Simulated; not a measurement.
Method: DFT PBE, scalar-relativistic, plane waves, PAW. Settings: cutoff 420 eV, Γ-centred meshes spaced at most about 0.3 Å⁻¹, and about 0.25 Å⁻¹ or finer for metals (2π included), Gaussian smearing. No spin polarisation.

Each guess is relaxed in cell and atoms at zero pressure, on a coarse mesh first where it starts far from rest and then on a converged one. The steps can't lower the symmetry of the start, but it can rise. Energies are static (0 K, no zero-point motion).

Two unrelaxed guesses for MgCdF4:

Guess 1.

Space group F-43m (No. 216). a = 7.095 Å, b = 7.095 Å, c = 7.095 Å, α = 90.00°, β = 90.00°, γ = 90.00°
| atom | site | symmetry | x | y | z |
| --- | --- | --- | --- | --- | --- |
| Mg | 4a | -43m | 0.0000 | 0.0000 | 0.0000 |
| Cd | 4c | -43m | 0.2500 | 0.2500 | 0.2500 |
| F | 16e | .3m | 0.8751 | 0.3751 | 0.1249 |

Guess 2.

Space group P4/mmm (No. 123). a = 4.259 Å, b = 4.259 Å, c = 4.904 Å, α = 90.00°, β = 90.00°, γ = 90.00°
| atom | site | symmetry | x | y | z |
| --- | --- | --- | --- | --- | --- |
| Mg | 1d | 4/mmm | 0.5000 | 0.5000 | 0.5000 |
| Cd | 1b | 4/mmm | 0.0000 | 0.0000 | 0.5000 |
| F | 4j | m.2m | 0.6824 | 0.6824 | 0.0000 |

Question: Do they relax into the same structure? If not, which is lower?

Answer: No. Guess 2 ends lower, by 1.46 eV/atom. Guess 1: F-43m at 14.9 Å³/atom → F-43m at 12.3 Å³/atom; Guess 2: P4/mmm at 14.8 Å³/atom → P4/mmm at 12.3 Å³/atom. Counting F atoms around Cd and Mg (those within 1.25 times the shortest such distance or 1.15 times the sum of covalent radii; the shortest distance is added where it is long for a bond), the end of guess 1 has Mg 12 from 2.8 Å, Cd 12 from 2.8 Å and the end of guess 2 has Mg 8, Cd 8. End of guess 1. Conventional cell: a = 6.652 Å. Around Mg lie 12 F at 2.76 Å and 4 Cd at 2.88 Å; Cd has 12 F at 2.76 Å and 4 Mg at 2.88 Å; F is surrounded by 6 F at 2.35–2.36 Å, 3 Mg at 2.76 Å and 3 Cd at 2.76 Å. End of guess 2. Conventional cell: a = 5.122 Å, c = 2.816 Å. Mg is surrounded by 8 F at 2.22 Å and 2 Mg at 2.82 Å; Cd is surrounded by 8 F at 2.37 Å and 2 Cd at 2.82 Å; around F lie 2 Mg at 2.22 Å, 2 Cd at 2.37 Å, 2 F at 2.42 Å and 4 F at 2.70–2.82 Å.

Ends held by symmetry can be saddle points. Neither end is the lowest form computed: that has space group P-43m (No. 215) and lies 145 meV/atom below the better end. Some structure types and database cells were kept out of the candidates from the start, so a known form may be missing.
